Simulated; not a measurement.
HfSSe (Janus 1T monolayer), relaxed with r2SCAN: 4 runs in a plane-wave code, each a calculation of independent-particle optics. The sheet's in-plane cell has a = 3.710 Å, b = 3.710 Å (γ = 120.0°), and its outermost atoms lie 2.98 Å apart along the normal. Hf has 3 S at 2.55 Å and 3 Se at 2.67 Å; S has 3 Hf at 2.55 Å; Se has 3 Hf at 2.67 Å. Computed, not measured; no magnetism was allowed, and whether the structure is a known phase isn't checked.

```yaml
crystal:
  lattice:
    - [3.71028, 0.00000, 0.00000]
    - [-1.85514, 3.21320, 0.00000]
    - [0.00000, 0.00000, 30.61883]
  atoms:
    - { symbol: Hf, position: [0.00000, 0.00000, 0.29636] }
    - { symbol: S, position: [0.33333, 0.66667, 0.34140] }
    - { symbol: Se, position: [0.66667, 0.33333, 0.24405] }
```
Periodic in the plane only; c spans the vacuum.

On meshes this coarse, single peaks can be features of the mesh. No local fields, no excitons; the zone sum runs over the cells of the mesh, and ε∞ includes the bands left out of the spectrum. Up to four peaks are listed, those above 15 % of the tallest and inside the complete range; the four can differ from row to row. Rows marked drawn have settings drawn at random (some not listed).

```tsv
functional	k mesh	broadening (eV)	scissors (eV)	range (eV)	settings	direct gap on the mesh before scissors (eV)	ε∞ xx	ε∞ yy	ε∞ zz	complete up to (eV)	tallest peaks of mean ε₂ (eV)
PBE	6×6×1	0.1	0.00	0–12	chosen	1.63	3.31	3.31	2.17	12.0	2.15 5.10 6.15 6.65
r2SCAN	6×6×1	0.1	0.00	0–12	chosen	1.96	2.84	2.84	2.04	12.0	2.55 5.55 6.20 6.55
PBE	6×6×1	0.1	0.85 (to HSE06)	0–12	chosen	1.63	2.82	2.82	2.01	12.0	3.00 5.95 7.00 7.50
r2SCAN	6×6×1	0.15	2.50	2–10	drawn	1.96	2.14	2.14	1.74	10.0	5.00 8.20 9.00
```

A sheet's ε refers to the whole height of the cell: ε − 1 falls as one over that height, zz lacks the depolarisation, and means are over the plane.

The fundamental gap is indirect (0.89 eV with PBE on 6×6×1); the table holds the direct one.

No spin-orbit coupling is included; it can move band edges with weight on the heavy atoms by tenths of an eV.

Time and hardware: 4 timed runs behind this (inputs of 3 atoms) needed 32 to 60 s of wall time each, on 2 threads of AMD EPYC 7R13 (Zen 3). Launch command: `dft run input.yaml --threads 2 --pin off --max-ram 29491MiB --backend cpu --events-out ev --progress --plain --runs-dir out`. The hosts were shared with other jobs. The program was a development build.
